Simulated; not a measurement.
MgSe:

```
Mg Se
1.0
     4.49026    0.00000    0.00000
    -2.24513    3.88868    0.00000
     0.00000    0.00000    2.75881
Mg Se
1 1
Direct
  0.00000 0.00000 0.00000
  0.66667 0.33333 0.50000
```

The cell was built by a generator and needn't be a form met in nature.

* Program: an electronic-structure code
* Task: relaxation of cell and atoms
* Functional: HSEsol
* Potentials or basis: built-in PAW
* Cutoff: 420 eV (not typed: the program's choice for these potentials)
* k mesh: 4 × 4 × 5
* Occupations: fermi-dirac, width 0.05 eV
* Spin: no spin polarisation

At the start: volume 24.09 Å³/atom.

How do energy, volume and symmetry change on relaxing?

It ends after 12 steps and the volume is 21.09 Å³/atom (-12.4 %); space group P-6m2 (No. 187, to 0.05 Å).

Step by step:
```
step  energy change (eV)  largest force (eV/Å)  volume (Å³)
   1              0.0000                0.0000        48.17
   2             -0.3394                0.0000        48.04
   3             -0.5433                0.0000        44.59
   4             -0.9351                0.0000        43.14
   5             -1.2540                0.0000        41.81
   6             -1.3660                0.0000        41.12
   7             -1.3736                0.0000        42.07
   8             -1.3737                0.0000        42.01
   9             -1.3834                0.0000        42.01
  10             -1.3839                0.0000        42.16
  11             -1.3839                0.0000        42.19
  12             -1.3840                0.0000        42.19
```

Final structure:
```
CELL_PARAMETERS angstrom
3.76013 0.00000 0.00000
-1.88007 3.25637 0.00000
0.00000 0.00000 3.44545
ATOMIC_POSITIONS crystal
Mg 0.00000 0.00000 0.00000
Se 0.66667 0.33333 0.50000
```

Caveat: the k mesh is coarse (spacing up to 0.46 Å⁻¹), so the values aren't converged, least of all with exact exchange; the plane-wave basis is chosen anew once the cell has moved, so the energies of steps on either side of that aren't comparable; the PAW data sets come from PBE, with cores solved anew for the run's functional, which leaves a small shift of forces and pressure.

The HSEsol cell relaxation behind this (2 atoms in its input) took 3.9 min (wall time) on one NVIDIA H100 GPU, with 2 threads of AMD EPYC 7R13 (Zen 3). The host was shared with other jobs. The program was a development build.
